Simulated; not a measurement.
The calculation used DFT PBE, scalar-relativistic, plane waves, PAW. Cutoff 420 eV, Γ-centred meshes of about 0.25 Å⁻¹ or finer for metals and 0.3 Å⁻¹ for insulators (2π included), Gaussian smearing. No spin polarisation.

These relaxed cells of AlB2Sb3 all derive from the diamond lattice, more or less distorted, and differ in how Al, B and Sb are arranged on its sites.

Cell 1.

```
Al B Sb
1.0
     3.92281    0.00000    0.00000
    -1.96140    3.39725    0.00000
     0.00000    0.00000    9.89961
Al B Sb
1 2 3
Direct
  0.00000 0.00000 0.00421
  0.66667 0.33333 0.35012
  0.33333 0.66667 0.65293
  0.66667 0.33333 0.58140
  0.00000 0.00000 0.27636
  0.33333 0.66667 0.88497
```

Cell 2.

```
Al B Sb
1.0
     3.42528   -5.96143    0.00000
     3.42528    5.96143    0.00000
    -2.17263    0.00000    6.41951
Al B Sb
2 4 6
Direct
  0.08202 0.91637 0.99586
  0.91637 0.08202 0.49585
  0.41333 0.58236 0.00037
  0.74003 0.26181 0.00024
  0.58236 0.41333 0.50037
  0.26181 0.74003 0.50025
  0.66993 0.51390 0.86267
  0.04048 0.25438 0.89941
  0.40438 0.87101 0.86645
  0.51390 0.66993 0.36267
  0.25438 0.04048 0.39941
  0.87101 0.40438 0.36645
```

Cell 3.

```
Al B Sb
1.0
    -1.95915    1.95915    8.57373
     1.95915   -1.95915    8.57373
     1.95915    1.95915   -8.57373
Al B Sb
1 2 3
Direct
  0.00000 0.00000 0.00000
  0.67578 0.67578 0.00000
  0.32422 0.32422 0.00000
  0.10092 0.60092 0.50000
  0.39908 0.89908 0.50000
  0.75000 0.25000 0.50000
```

Q: Which ordering is lowest in energy, and how far above it lie the others?

A: Cell 2 (Cc) is lowest; cell 3 (I-4m2) lies 30 meV/atom higher and cell 1 (P3m1) lies 55 meV/atom higher. Cell 2, 21.8 Å³/atom, gap 0.51 eV on its mesh: around Al lie 4 Sb at 2.61–2.65 Å; around B on its first site lie 4 Sb at 2.29–2.33 Å; around B on its second site lie 4 Sb at 2.30–2.38 Å; around Sb on its first site lie 3 B at 2.31–2.33 Å and 1 Al at 2.64 Å; 2 more sites not described. Cell 3, 21.9 Å³/atom, gap 0.25 eV on its mesh: Al is surrounded by 4 Sb at 2.61 Å; around B lie 4 Sb at 2.34 Å; Sb on a site of symmetry 2mm is surrounded by 2 B at 2.34 Å and 2 Al at 2.61 Å; around Sb on a site of symmetry -4m2 lie 4 B at 2.34 Å. Cell 1, 22.0 Å³/atom, no gap on its mesh: Al has 4 Sb at 2.55–2.69 Å; around B on its first site lie 4 Sb at 2.29–2.38 Å; B on its second site has 4 Sb at 2.30–2.37 Å; around Sb on its first site lie 4 B at 2.29–2.37 Å; 2 more sites not described. Another cell of the search lies lower still, by 21 meV/atom.

Spin–orbit coupling, which can matter for Sb, is left out. Kohn–Sham gaps at this level usually fall short of measured ones. The missing spin–orbit coupling can work the other way here. The zero gap of P3m1 may come from the functional, which often closes small gaps, or the cell may be a true semimetal. Small gaps are read on the mesh alone, and bands can cross between its points. With atoms moved at random, cell 2 came back. Cell 1 and cell 3 had no clear such test and can be saddle points. Other orderings may lie lower. Some candidate types were left out of the draw beforehand, so a known form may be missing.

Time and hardware: 4 of the runs behind this (PBE cell relaxation; inputs of 6 to 12 atoms) took 2.7 to 7.4 min of wall time each, on one thread of Intel Xeon at 2.7 GHz. Launch command: `dft run input.yaml --threads 1 --pin off --max-ram 2560MiB --backend cpu --events-out ev --progress --plain --runs-dir out`. The hosts were shared, and the program was a development build.
